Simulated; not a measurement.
Computed with an electronic-structure code, DFT PBE, scalar-relativistic, plane waves, PAW. All cells share a 420 eV cutoff and Γ-centred k meshes spaced about 0.3 Å⁻¹ or finer (0.25 for metals, 2π included). No spin polarisation in the final relaxations.

These are static total energies at zero pressure. All come from trial cells, and lower structures may exist.

Task: Order these relaxed structures of Nb₅N by energy, lowest first, with the energy over the lowest of them.
A.

```cif
data_structure
_symmetry_space_group_name_H-M 'I4/m'
_symmetry_Int_Tables_number 87
_cell_length_a 6.5402
_cell_length_b 6.5402
_cell_length_c 4.5555
_cell_angle_alpha 90.000
_cell_angle_beta 90.000
_cell_angle_gamma 90.000
_cell_volume 194.86
loop_
_atom_site_label
_atom_site_type_symbol
_atom_site_symmetry_multiplicity
_atom_site_Wyckoff_symbol
_atom_site_fract_x
_atom_site_fract_y
_atom_site_fract_z
_atom_site_occupancy
Nb1 Nb 2 a 0.00000 0.00000 0.00000 1
Nb2 Nb 8 h 0.11149 0.30449 0.50000 1
N1 N 2 b 0.00000 0.00000 0.50000 1
```

B.

```cif
data_structure
_symmetry_space_group_name_H-M 'I4/mmm'
_symmetry_Int_Tables_number 139
_cell_length_a 3.2417
_cell_length_b 3.2417
_cell_length_c 18.2480
_cell_angle_alpha 90.000
_cell_angle_beta 90.000
_cell_angle_gamma 90.000
_cell_volume 191.76
loop_
_atom_site_label
_atom_site_type_symbol
_atom_site_symmetry_multiplicity
_atom_site_Wyckoff_symbol
_atom_site_fract_x
_atom_site_fract_y
_atom_site_fract_z
_atom_site_occupancy
Nb1 Nb 4 e 0.50000 0.50000 0.38678 1
Nb2 Nb 2 b 0.50000 0.50000 0.00000 1
Nb3 Nb 4 e 0.00000 0.00000 0.29549 1
N1 N 2 a 0.00000 0.00000 0.00000 1
```

C.

```cif
data_structure
_symmetry_space_group_name_H-M 'P4/nmm:1'
_symmetry_Int_Tables_number 129
_cell_length_a 3.2252
_cell_length_b 3.2252
_cell_length_c 18.1061
_cell_angle_alpha 90.000
_cell_angle_beta 90.000
_cell_angle_gamma 90.000
_cell_volume 188.34
loop_
_atom_site_label
_atom_site_type_symbol
_atom_site_symmetry_multiplicity
_atom_site_Wyckoff_symbol
_atom_site_fract_x
_atom_site_fract_y
_atom_site_fract_z
_atom_site_occupancy
Nb1 Nb 2 c 0.00000 0.50000 0.17427 1
Nb2 Nb 2 c 0.00000 0.50000 0.93310 1
Nb3 Nb 2 c 0.00000 0.50000 0.73475 1
Nb4 Nb 2 c 0.00000 0.50000 0.35811 1
Nb5 Nb 2 c 0.00000 0.50000 0.54633 1
N1 N 2 c 0.00000 0.50000 0.05457 1
```

D.

```cif
data_structure
_symmetry_space_group_name_H-M 'P-3m1'
_symmetry_Int_Tables_number 164
_cell_length_a 3.1357
_cell_length_b 3.1357
_cell_length_c 11.4385
_cell_angle_alpha 90.000
_cell_angle_beta 90.000
_cell_angle_gamma 120.000
_cell_volume 97.40
loop_
_atom_site_label
_atom_site_type_symbol
_atom_site_symmetry_multiplicity
_atom_site_Wyckoff_symbol
_atom_site_fract_x
_atom_site_fract_y
_atom_site_fract_z
_atom_site_occupancy
Nb1 Nb 2 d 0.33333 0.66667 0.10602 1
Nb2 Nb 2 d 0.66667 0.33333 0.31358 1
Nb3 Nb 1 b 0.00000 0.00000 0.50000 1
N1 N 1 a 0.00000 0.00000 0.00000 1
```

Result: B (0 meV/atom), C (46 meV/atom), A (87 meV/atom), D (131 meV/atom). Forms: B I4/mmm; C P4/nmm; A I4/m; D P-3m1. Counting Nb atoms around N (those within 1.25 times the shortest such distance or 1.15 times the sum of covalent radii; a plus sign parts nearer from farther groups): B has N 2+4; C has N 6; A has N 6; D has N 6.

With atoms moved at random, I4/mmm came back. Without a clear test, and held by symmetry: P4/nmm, I4/m and P-3m1.

Some types were kept out of the candidates beforehand, so the set may lack a known form.

Cost: 8 of the runs behind this (PBE cell relaxation; inputs of 6 to 12 atoms) needed 18 s to 4.6 min of wall time each (median 81 s), on one thread of Arm Neoverse V1. Launch command: `dft run input.yaml --threads 1 --pin off --max-ram 2560MiB --backend cpu --events-out ev --progress --plain --runs-dir out`. The hosts were shared, and the program was a development build.
